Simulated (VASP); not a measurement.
# Cu₂: self-consistent run

Cu₂, molecule in box, 2 atoms in the cell. RevPBE; PAW potentials Cu (PBE set).

The cell is changed on purpose: last atom moved by 0.05 Å along z.

What the run is for: forces.

## Input

INCAR:
```
GGA = RE ; ISMEAR = 0
SIGMA = 0.03 ; LWAVE = False
LCHARG = False ; ISIF = 0
PREC = Accurate ; LASPH = True
LREAL = False ; ALGO = Normal
EDIFF = 1E-8 ; NELM = 120
GGA_COMPAT = False ; ENCUT = 660
EFERMI = MIDGAP ; NBANDS = 31
```

KPOINTS:
```
k-points
0
Gamma
  1 1 1
```

POSCAR:
```
Cu
1.0
    9.0000000000      0.0000000000      0.0000000000
    0.0000000000      9.0000000000      0.0000000000
    0.0000000000      0.0000000000     12.0000000000
Cu
2
Direct
    0.5014444400      0.5023333300      0.4103458300
    0.5014444400      0.5023333300      0.5994875000
```

Commands:
```
cat potpaw_PBE.64/Cu/POTCAR > POTCAR
mpirun -np 1 vasp_gam > vasp.out
```

## Result

- Gap on the mesh (eV): 1.523
- Fermi level (eV): -3.552

Levels at the zone centre (eV from the valence top there):

| 1 | 2 | 3 |
|---|---|---|
| -0.024 | 0.000 | 1.523 |

The largest force is 0.219 eV/A.

VASP 6.6.1 took 126 s on 1 core (Intel Xeon Platinum 8488C (Sapphire Rapids)), a shared host.
